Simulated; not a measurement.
# MoC: the cost of one run

Method: DFT PBEsol, scalar-relativistic, plane waves, PAW.

### 1 The system as given

It takes space group Fm-3m (No. 225, cubic). The conventional cell has a = 4.383 Å, b = 4.383 Å, c = 4.383 Å, α = 90.00°, β = 90.00°, γ = 90.00°. Around Mo (site symmetry m-3m) lie 6 C at 2.19 Å. Around C (site symmetry m-3m) lie 6 Mo at 2.19 Å.

Structure file:

```
CELL_PARAMETERS angstrom
0.00000 2.19157 2.19157
2.19157 0.00000 2.19157
2.19157 2.19157 0.00000
ATOMIC_POSITIONS crystal
Mo 0.50000 0.50000 0.50000
C 0.00000 0.00000 0.00000
```

Source of the structure: the Materials Project (structure only).

### 2 A first look at the start

input.yaml

```yaml
crystal:
  lattice:
    - [0.0, 2.191565, 2.191565]
    - [2.191565, 0.0, 2.191565]
    - [2.191565, 2.191565, 0.0]
  atoms:
    - { symbol: Mo, position: [0.5, 0.5, 0.5] }
    - { symbol: C, position: [0.0, 0.0, 0.0] }
basis:
  ecutwfc: 420
kpoints:
  mp_grid: { grid: [8, 8, 8] }
hamiltonian:
  xc: pbesol
scf:
  occupations: { method: gaussian, width: 0.1 }
output:
  forces: true
  stress: true
  eigenvalues: true
```

Q: Estimate wall time and peak memory on 1 thread of an Arm CPU, shared host.

About 1.1 s, with a peak of 0.26 GiB.
